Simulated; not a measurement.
The system is HgS.

```xyz
2
Lattice="3.8424 0.0000 0.0000 -1.9212 3.3276 0.0000 0.0000 0.0000 3.4918" Properties=species:S:1:pos:R:3 pbc="T T T"
Hg    0.0000    0.0000    0.0000
S     0.0000    2.2184    1.7459
```

The cell was built by a generator and needn't be a form met in nature.

Base run:

| Item | Value |
| --- | --- |
| Program | unnamed code |
| Functional | RPBE |
| Potentials or basis | built-in PAW |
| Cutoff | 420 eV (not typed: the program's choice for these potentials) |
| k mesh | 8 × 8 × 8 |
| Occupations | fermi-dirac, width 0.05 eV |
| Spin | no spin polarisation |

Its results: band gap on the k mesh none (metal or under the smearing width); pressure 2.5 GPa.

Problem. The run is repeated on the same cell with these changes: functional from RPBE to revPBE. What comes out?

Solution. Band gap on the k mesh none (metal or under the smearing width); pressure 1.8 GPa.

Caveats: spin-orbit coupling is left out, which moves the levels of the heavy elements; the PAW data sets come from PBE, with cores solved anew for the run's functional, which leaves a small shift of forces and pressure.

Wall times with 2 atoms in the input: RPBE band structure, 3.2 s; revPBE band structure, 3.3 s. They ran on 2 threads of Arm Neoverse V2. This isn't a like-for-like benchmark. The hosts were shared with other jobs. The program was a development build.
